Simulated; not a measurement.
How well defined is a computed U? ThSO by linear response

```cif
data_structure
_symmetry_space_group_name_H-M 'P4/nmm:1'
_symmetry_Int_Tables_number 129
_cell_length_a 3.9576
_cell_length_b 3.9576
_cell_length_c 6.7483
_cell_angle_alpha 90.000
_cell_angle_beta 90.000
_cell_angle_gamma 90.000
_cell_volume 105.69
loop_
_atom_site_label
_atom_site_type_symbol
_atom_site_symmetry_multiplicity
_atom_site_Wyckoff_symbol
_atom_site_fract_x
_atom_site_fract_y
_atom_site_fract_z
_atom_site_occupancy
Th1 Th 2 c 0.50000 0.00000 0.20066 1
O1 O 2 a 0.00000 0.00000 0.00000 1
S1 S 2 c 0.50000 0.00000 0.63770 1
```

Plane waves and PAW, scalar-relativistic (no spin–orbit coupling), 6×6×4 k-mesh, space group P4/nmm; spin: none. U acts on the Th 5f shell and is computed by perturbation theory on the q mesh given, once or until it repeats.

Task: Which U does each protocol give?

Result: 
```json
{"functional": "PBE", "mode": "one shot", "start": "U = 0", "q mesh": "2×2×2", "projectors": "all electron orthogonalised atomic", "cutoff (eV)": "420", "U (eV)": "Th 5f: 2.59", "occupation in the last response cycle": "0.70", "gap with U": "1.18 eV"}
{"functional": "PBE", "mode": "self-consistent", "start": "U = 0", "q mesh": "2×2×2", "projectors": "all electron orthogonalised atomic", "cutoff (eV)": "420", "U (eV)": "Th 5f: 2.34", "occupation in the last response cycle": "0.57", "gap with U": "1.17 eV"}
{"functional": "PBE", "mode": "one shot", "start": "U = 0", "q mesh": "1×1×1", "projectors": "all electron orthogonalised atomic", "cutoff (eV)": "420", "U (eV)": "Th 5f: 2.48", "occupation in the last response cycle": "0.70", "gap with U": "1.17 eV"}
{"functional": "r2SCAN", "mode": "one shot", "start": "U = 0", "q mesh": "2×2×2", "projectors": "all electron orthogonalised atomic", "cutoff (eV)": "500", "U (eV)": "Th 5f: 2.58", "occupation in the last response cycle": "0.66", "gap with U": "1.60 eV"}
{"functional": "PBE", "mode": "one shot", "start": "U = 0", "q mesh": "2×2×2", "projectors": "all electron atomic", "cutoff (eV)": "420", "U (eV)": "Th 5f: 1.57", "occupation in the last response cycle": "1.21", "gap with U": "1.12 eV"}
```

U is the difference of the inverse responses of the shell's occupation to a shift of its level, χ0⁻¹ − χ⁻¹. For the run that gives 1.57 eV: 1/(-0.3165) − 1/(-0.2113) = -3.16 + 4.73 = 1.57 eV. χ0 is the response at fixed potentials; the self-consistent χ is smaller in size, because the electrons' repulsion opposes the change. With all else alike, changing the q mesh from 2×2×2 to 1×1×1 moves U by -0.11 eV; changing the projectors from all electron orthogonalised atomic to all electron atomic moves U by -1.02 eV; changing the mode from one shot to self-consistent moves U by -0.25 eV. The values for Th 5f spread over 1.0 eV, so a U holds for its own projectors and protocol alone.

Caveats: U still moves with the q mesh, and no finer one shows it settled; the cell was built from a structure type's sites at the measured volume.

Timing: 5 timed runs behind this (inputs of 6 atoms) took 8.9 to 92 s of wall time each (median 25 s), on 8 threads of Arm Neoverse V1. Launch command: `dft run input.yaml --threads 8 --pin off --max-ram 12288MiB --backend cpu --events-out ev --progress --plain --runs-dir out`. The hosts were shared, and the program was a development build.
